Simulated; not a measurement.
An input (plane waves, PAW) for LaO (CsCl-type structure) that has something wrong with it:

```yaml
crystal:
  lattice:
    - [3.1601056253, 0.0, 0.0]
    - [0.0, 3.1601056253, 0.0]
    - [0.0, 0.0, 3.1601056253]
  atoms:
    - { symbol: La, position: [0.0, 0.0, 0.0] }
    - { symbol: O, position: [0.5, 0.5, 0.5] }
basis:
  ecutwfc: 420
  ecutrho_ratio: 4
kpoints:
  mp_grid: { grid: [12, 12, 12] }
hamiltonian:
  xc: pbe
scf:
  occupations: { method: gaussian, width: 0.05 }
  max_iter: 3
output:
  forces: true
  stress: true
```

Launched as:
```sh
dft run input.yaml --threads 2 --pin off --max-ram 2662MiB --backend cpu --events-out ev --progress --plain --runs-dir out
```

What is wrong with it?

Too few SCF iterations. Against the sound input: scf.max_iter: 3.

What the program printed:

SCF trace (energy estimate counted from the last row):
```
iteration  ΔE (eV)  density residual (eV)
        1  1.6e-03                3.45e-3
        2  9.0e-04                1.12e-3
        3    0.000                2.26e-3
```

```
Error: did not converge after 3 iterations: dr2 = 2.26e-3 (threshold 1.00e-7), under the density mixer `msr1`, which `scf.mixing.algorithm: auto` chose by the deck's other keys (type `scf.mixing.algorithm: msr1` to keep it); raise `scf.max_iter`, which need not help a stalled SCF, or adjust the mixing (`scf.mixing`) or, under a smearing, its width (`scf.occupations.width`, in either direction: another width is another result); this SCF holds its density and magnetisation to the symmetry operations that it keeps, and cannot end on a state that breaks one of them: if the state sought breaks one, re-run with `crystal.symmetry.detect: false`, without `crystal.symmetry.time_reversal: true`, on a non-collinear deck whose state breaks time reversal, with `crystal.symmetry.time_reversal: false` beside it (there exact exchange or a DFT+U term alone can polarise the run; a magnetic state wants starting …
```

The run ended without convergence. Run time: 0.64 s on 2 threads of Arm Neoverse V2, on a shared host, peak memory 0.29 GiB. The run before the change (PBE, 420 eV, 12×12×12 mesh) gave:

| run | P (GPa) | gap on the mesh (eV) | cell moment (μB) | largest force component (eV/Å) |
| --- | --- | --- | --- | --- |
| sound | -0.1 | metal | – | 0.000 |

The start was a prototype's sites filled with these elements, not a measured cell.

Of that run: The cell is a metal with an odd number of electrons, and spin polarisation wasn't tried.
